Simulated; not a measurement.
Write the native input for the program that does the following.

| Property | Result |
| --- | --- |
| Task | single point |
| Functional | LDA |
| Potentials or basis | all-electron LAPW, scalar-relativistic |
| Cutoff | 454 eV (chosen from the basis error) |
| Basis error allowed | 0.002 eV/atom |
| k mesh | 7 × 7 × 1 |
| Occupations | fermi-dirac, width 0.05 eV |
| Spin | no spin polarisation |

The system is CuF2, a sheet with vacuum.

```
CELL_PARAMETERS angstrom
3.75229 0.00000 0.00000
0.00000 3.75229 0.00000
0.00000 0.00000 23.80000
ATOMIC_POSITIONS crystal
Cu 0.00000 0.00000 0.29412
F 0.00000 0.50000 0.29412
F 0.50000 0.00000 0.29412
```

The cell was built by a generator and needn't be a form met in nature.

These files were run (other wordings do the same):

input.yaml

```yaml
crystal:
  lattice:
    - [3.75229, 0.0, 0.0]
    - [0.0, 3.75229, 0.0]
    - [0.0, 0.0, 23.8]
  atoms:
    - { symbol: Cu, position: [0.0, 0.0, 0.29412] }
    - { symbol: F, position: [0.0, 0.5, 0.29412] }
    - { symbol: F, position: [0.5, 0.0, 0.29412] }
kpoints:
  mp_grid: { grid: [7, 7, 1] }
scf:
  occupations: { method: fermi_dirac, width: 0.05 }
hamiltonian:
  xc: lda
  pseudopotentials: { kind: all_electron, lapw: { basis_error: 0.002 } }
output:
  forces: true
  stress: true
  eigenvalues: true
```

Potentials or basis: all-electron LAPW, scalar-relativistic.

Launch:

```bash
$ dft run input.yaml --threads 4 --pin off --max-ram 14336MiB --backend cpu --events-out ev --progress --plain --runs-dir out
```

It gave:

```yaml
Band_gap_on_the_k_mesh: none (metal or under the smearing width)
Work_function: 6.81 eV
```

Caveat: an odd number of electrons without spin polarisation forces a metal; a magnetic or distorted state may lie lower; the run has no spin polarisation; semilocal functionals often make such compounds metallic where correlation or magnetic order opens a gap, which also shifts bond lengths.

Run time: 29 s on 4 threads of Intel(R) Xeon(R) Processor @ 2.50GHz (Skylake/Cascade Lake), on a shared host, peak memory 1.2 GiB.
